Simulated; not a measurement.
**What DFT gives for Si₂N₂O**

```xyz
10
Lattice="4.5337 2.7979 0.0000 4.5337 -2.7979 0.0000 0.0000 0.0000 -4.9699" Properties=species:S:1:pos:R:3 pbc="T T T"
Si    1.5777    0.8114   -3.1957
Si    7.4896   -0.8114   -0.7107
Si    7.4896    0.8114   -3.1957
Si    1.5777   -0.8114   -0.7107
N     1.7953    0.7946   -1.4860
N     7.2720   -0.7946   -3.9710
N     7.2720    0.7946   -1.4860
N     1.7953   -0.7946   -3.9710
O     4.5337   -1.2758   -3.8269
O     4.5337    1.2758   -1.3419
```

Single point with r2SCAN, no spin polarisation. Cutoff 500 eV, PAW datasets, 6×6×5 Γ-centred k mesh, gaussian filling (width 0.0686 eV).

**Question.** Which element gives electrons and which takes them?

**Answer.** Bader charges in e: Si +3.13, N -2.34, O -1.58. In the mean Si gives up most and N takes most.

**Question.** What is the character of the valence top and the conduction bottom?

**Answer.** Within 0.7 eV of the edges, the states project mainly on N p (66 %) and O p (27 %) below the gap and on Si s (46 %) and N s (24 %) above it.

**Question.** Is it stable against the elements?

**Answer.** -1.52 eV an atom against the elements' usual phases (free molecules for gases, crystals otherwise, with no correction for O₂ or N₂), so it is bound against them; other compounds may still compete. Relaxing would lower it.

**Question.** Is there a gap, and of what kind?

**Answer.** The gap is 4.71 eV, indirect (the least direct gap found is 5.04 eV).

**Question.** Where is the largest force?

**Answer.** The largest is on O9 (and as large on other atoms): 4.49 eV/Å, components (0.00, -3.38, 2.96). It makes 59° with the line to a nearest neighbour, Si1 at 1.84 Å.

Origin: a known structure type with other elements, at an estimated volume, so it need not be a known compound. Caveats: atoms or cell far from equilibrium.

The run behind this (10 atoms in its input) took 2.8 min on one thread (processor not recorded). The program was a development build.
